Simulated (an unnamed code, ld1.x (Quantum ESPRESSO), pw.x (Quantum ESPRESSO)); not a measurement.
From atom to crystal: RRKJ potential for tantalum

ld1.x (Quantum ESPRESSO) 7.5 input, shortened:

```
&input
   title='Ta', zed=73., rel=1, dft='PBESOL', iswitch=3,
   config='[Xe] 4f14 5d3 5f-2 6s2 6p0'
 /
 &inputp
   pseudotype=2, tm=.false., lloc=0,
   nlcc=.false.
 /
4
6P  2  1   0.00   0.00  3.20  3.20  0.0
5D  3  2   3.00   0.00  2.35  2.35  0.0
5F  4  3  -2.00  -0.15  2.85  2.85  0.0
6S  1  0   2.00   0.00  2.15  2.15  0.0
 &test
   configts(1)='5d3 6s2 6p0'
 /
```

Atomic tests: cutoffs needed: 25 Ry and 35 Ry (the cutoffs (Ry, on a coarse ladder) from which the occupation-weighted sum of valence levels, in a spherical-Bessel basis at the reference potential, stays within 10 and 1 mRy of its value at 400 Ry); ghost test: no extra level below or beside the all-electron valence levels (p, d, f, s tested) (spherical-Bessel basis up to 400 Ry, 20 bohr box); largest excitation error: -27 meV (all-electron minus pseudo) for 5d2 6s0 6p0, out of 7 test configurations.

Crystal test: diamond Ta in pw.x 7.5, no spin, 8³ k-points, Fermi–Dirac smearing 0.01 Ry, cutoffs 45/180 Ry. The reference is all-electron LAPW (unnamed code) with the same functional, mesh and smearing; V0 and B0 come from Birch–Murnaghan fits to the pressures at five volumes. Errors are pseudo minus all-electron; Δ is the rms difference of the E(V) curves that follow from these fits, minima aligned, over ±6 % about the mean V0. Mesh and smearing are coarse, so the numbers serve the comparison and aren't converged zero-temperature values; the lattice is a test structure that the element need not adopt.

```
V (Å³/atom)  P all-electron (GPa)  P pseudo (GPa)
     25.755                  4.05            1.89
     26.432                  1.87            0.08
     27.110                 -0.09           -1.56
     27.788                 -1.84           -3.06
     28.465                 -3.42           -4.42
```

All-electron: a0 = 6.006 Å (V0 = 27.08 Å³/atom), B0 = 74.4 GPa.

Pseudopotential: mean pressure error (GPa): -1.53; a0 (Å): 5.960; a0 error (%): -0.76; B0 error (%): -9.9; Δ (meV/atom): 9.8. The largest radius (3.20 bohr) exceeds half the bond length (2.46 bohr), so the spheres overlap, which is one possible source of error among others. This is a poor potential for the solid.

Q: At the middle volume, how do free energy and pressure move when the wave cutoff is lowered (ecutrho kept at four times it)?

A:

```
cutoff (Ry)  shift of F (meV/atom)  shift of P (GPa)
         20                 +317.1             -8.90
         27                  +30.2             -0.91
         36                   +3.9             +0.09
```

The run at the middle volume (29 k-points, 9 iterations) took about 12 s on one core of a shared host (Neoverse-V1, 32 threads, 247 GiB, load 25).
